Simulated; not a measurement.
Theory: DFT PBE, scalar-relativistic, plane waves, PAW. All cells share a 420 eV cutoff and Γ-centred k meshes spaced about 0.3 Å⁻¹ or finer (0.25 for metals, 2π included). No spin polarisation.

Temperature and zero-point effects are left out.

Two relaxed structures of Cd4Te3O:

A.

```xyz
8
Lattice="-3.1316 3.1316 6.1264 3.1316 -3.1316 6.1264 3.1316 3.1316 -6.1264" Properties=species:S:1:pos:R:3 pbc="T T T"
Cd    1.2962    1.2962   -1.3237
Cd    1.8354    1.8354    4.8027
Cd    1.8354   -1.8354    7.4502
Cd   -1.8354    1.8354    7.4502
Te    3.1316    0.0000    3.0632
Te    0.0000    3.1316    3.0632
Te    0.0000    0.0000    6.1264
O     0.0000    0.0000    0.0000
```

B.

```xyz
8
Lattice="4.4341 0.0000 0.0000 0.0000 9.0517 0.0000 0.0000 0.0000 5.9965" Properties=species:S:1:pos:R:3 pbc="T T T"
Cd    0.0000    2.6791    5.7561
Cd    2.2171    0.0000    2.8215
Cd    0.0000    6.3727    5.7561
Cd    2.2171    4.5259    3.5303
Te    2.2171    2.4860    1.5216
Te    0.0000    0.0000    4.5684
Te    2.2171    6.5658    1.5216
O     0.0000    4.5259    4.5070
```

Question: Which would you expect to be lower, and how large is the difference?

Answer: A is lower, by 29 meV/atom. A has space group I-42m (No. 121), 30.0 Å³/atom and no gap on its mesh; B has space group Pmm2 (No. 25), 30.1 Å³/atom and no gap. Counting O or Te atoms around Cd (for each partner element, those within 1.25 times its shortest distance or 1.15 times the sum of covalent radii, where it is the nearest in units of that sum or under 1.3; a plus sign parts groups by distance over the sum of covalent radii; a slash parts the counts of unlike sites), A has Cd 4 and B has Cd 2+2/4. In A, Cd is surrounded by 1 O at 2.26 Å and 3 Te at 2.84–2.91 Å; Te on a site of symmetry -4 is surrounded by 4 Cd at 2.84 Å; O is surrounded by 4 Cd at 2.26 Å; 1 more site not described. In B, around Cd on a site of symmetry m lie 1 O at 2.23 Å and 3 Te at 2.84–2.93 Å; around Te on a site of symmetry m lie 4 Cd at 2.81–2.86 Å; O has 2 Cd at 2.23 Å and 2 Cd at 2.42 Å; 3 more sites not described. Both come from trial cells of a structure search.

Spin–orbit coupling, which can matter for Te, is left out. The zero gap of Pmm2 may come from the functional, which often closes small gaps. With atoms moved at random, A came back. B had no clear such test and can be a saddle point.

Run times: of two of the runs behind this (PBE cell relaxation; inputs of 8 atoms), the shorter needed 11 min of wall time and the longer 14 min, on one thread of Intel Xeon at 2.5 GHz (Skylake/Cascade Lake). Launch command: `dft run input.yaml --threads 1 --pin off --max-ram 2560MiB --backend cpu --events-out ev --progress --plain --runs-dir out`. The hosts were shared with other jobs. The program was a development build.
